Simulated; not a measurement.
All numbers below come from an electronic-structure code, DFT PBE, scalar-relativistic, plane waves, PAW. Settings: cutoff 420 eV, Γ-centred meshes spaced at most about 0.3 Å⁻¹, and about 0.25 Å⁻¹ or finer for metals (2π included), Gaussian smearing. No spin polarisation.

Temperature and zero-point effects are left out.

Two relaxed structures of SnH2:

1.

Space group P1 (No. 1). a = 3.038 Å, b = 3.222 Å, c = 17.408 Å, α = 91.17°, β = 90.60°, γ = 118.13°
```tsv
atom	site	symmetry	x	y	z
Sn	1a	1	0.0165	0.0352	0.0005
Sn	1a	1	0.9821	0.9515	0.4995
H	1a	1	0.8960	0.9456	0.2349
H	1a	1	0.9746	0.0724	0.7346
H	1a	1	0.0999	0.0523	0.2651
H	1a	1	0.0309	0.9430	0.7653
```

2.

Space group P6/mmm (No. 191). a = 4.820 Å, b = 4.820 Å, c = 8.462 Å, α = 90.00°, β = 90.00°, γ = 120.00°
| atom | site | symmetry | x | y | z |
| --- | --- | --- | --- | --- | --- |
| Sn | 2c | -6m2 | 0.3333 | 0.6667 | 0.0000 |
| H | 4h | 3m. | 0.3333 | 0.6667 | 0.5443 |

Question: Which form is favoured at zero pressure, and by what margin per atom?

Answer: Cell 1 is lower, by 23 meV/atom. Cell 1 has space group P1 (No. 1), 25.0 Å³/atom and no gap on its mesh; cell 2 has space group P6/mmm (No. 191), 28.4 Å³/atom and no gap. Counting H atoms around Sn (those within 1.25 times the shortest such distance or 1.15 times the sum of covalent radii; a plus sign parts nearer from farther groups; the shortest distance is added where it is long for a bond), cell 1 has Sn 2+11 from 4.1 Å and cell 2 has Sn 2+8 from 3.9 Å. Cell 1 and cell 2 both hold H–H pairs as short as in free H₂ molecules. Even the lower one lies +0.18 eV/atom against the reference forms of the elements (uncorrected), so neither is stable at this level. Origin: cell 1, invented, then shaken at random and relaxed again; cell 2, invented. The lowest form computed isn't among them: it has space group I4_1/amd (No. 141), 14.2 Å³/atom and lies 46 meV/atom below the best shown.

The k mesh leaves some 4 meV/atom of noise in the energy of each metallic cell. No dispersion correction is applied, so the spacing and binding between layers, chains or molecules are poorly described (P1, P6/mmm), and this can change margins and order among such cells. With hydrogen, zero-point motion can shift such differences by 10 meV/atom or more. Cells relaxed within their symmetry can be saddle points. Some candidate types were left out of the draw beforehand, so a known form may be missing.
